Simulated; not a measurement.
SnO at a changed volume — 17O NMR of the central transition

Cell: a COD entry, relaxed with PBE at fixed cell and then changed (volume scaled by 0.94, ions relaxed).

```cif
data_SnO
_symmetry_space_group_name_H-M 'Cmme'
_symmetry_Int_Tables_number 67
_cell_length_a 4.8979
_cell_length_b 5.6032
_cell_length_c 5.4465
_cell_angle_alpha 90.000
_cell_angle_beta 90.000
_cell_angle_gamma 90.000
loop_
_atom_site_label
_atom_site_type_symbol
_atom_site_symmetry_multiplicity
_atom_site_Wyckoff_symbol
_atom_site_fract_x
_atom_site_fract_y
_atom_site_fract_z
Sn Sn 4 g 0.0000 0.7500 0.2230
O O 4 a 0.7500 0.5000 0.0000
```

One atom of each set is listed; the run and its k-mesh use a cell of 8 atoms with edges of 3.72, 3.72, 10.89 Å.

Computed with an electronic-structure code: DFT, PBE, plane waves and PAW, scalar-relativistic, 420 eV cutoff, Γ-centred 8×8×3 k-points, Fermi–Dirac smearing 0.02 eV.

17O has I = 5/2 and Q = -25.58 mb (Pyykkö 2018); at 35.2 T its Larmor frequency is ν₀ = 203.3 MHz. Only the quadrupole interaction is simulated: positions count from each site's isotropic chemical shift, and J coupling is left out, as are shift anisotropy and dipolar coupling, which fast spinning averages.

**Question.** Simulate the second-order pattern (fast magic-angle spinning, Gaussian broadening 0.02 kHz) of site O (4 Sn at 2.22 Å).

**Answer.** The calculation gives C_Q = 3.49 MHz and η = 0.10, so ν_Q = 0.524 MHz and the centre of gravity lies at -1.78 ppm (-0.362 kHz).

offset (kHz), height and a bar:
```
  -0.9408          0 
  -0.9123          1 
  -0.8838          6 ##
  -0.8552          6 ##
  -0.8267          6 ##
  -0.7981          6 ##
  -0.7696          7 ##
  -0.7411          7 ##
  -0.7125          7 ##
  -0.6840          7 ##
  -0.6555          7 ##
  -0.6269          8 ##
  -0.5984         17 #####
  -0.5698         63 ###################
  -0.5413         89 ###########################
  -0.5128         63 ###################
  -0.4842         52 ################
  -0.4557         47 ##############
  -0.4272         45 #############
  -0.3986         44 #############
  -0.3701         43 #############
  -0.3416         44 #############
  -0.3130         45 #############
  -0.2845         47 ##############
  -0.2559         50 ###############
  -0.2274         56 #################
  -0.1989         66 ####################
  -0.1703         94 ############################
  -0.1418        100 ##############################
  -0.1133         56 #################
  -0.0847          3 #
  -0.0562          0
```

Without spin–orbit coupling (the program notes it for Sn) the gradients can shift by some per cent, and by up to a factor of two, as the program warns. With a gap of 0.2 eV on this mesh, the gradients can still move by some per cent as the k-mesh gets denser. At this changed cell the PBE pressure is 5 GPa. The database positions were far from equilibrium, so the relaxed structure may not be the compound's real one.

The run behind this (8 atoms in its input) took 57 s of wall time on one thread of Intel Xeon 6975P-C (Granite Rapids), with a peak memory of 0.57 GiB. Launch command: `dft run input.yaml --threads 1 --pin off --max-ram 3072MiB --backend cpu --events-out ev --progress --plain --runs-dir out`. The host was shared with other jobs. The program was a development build.
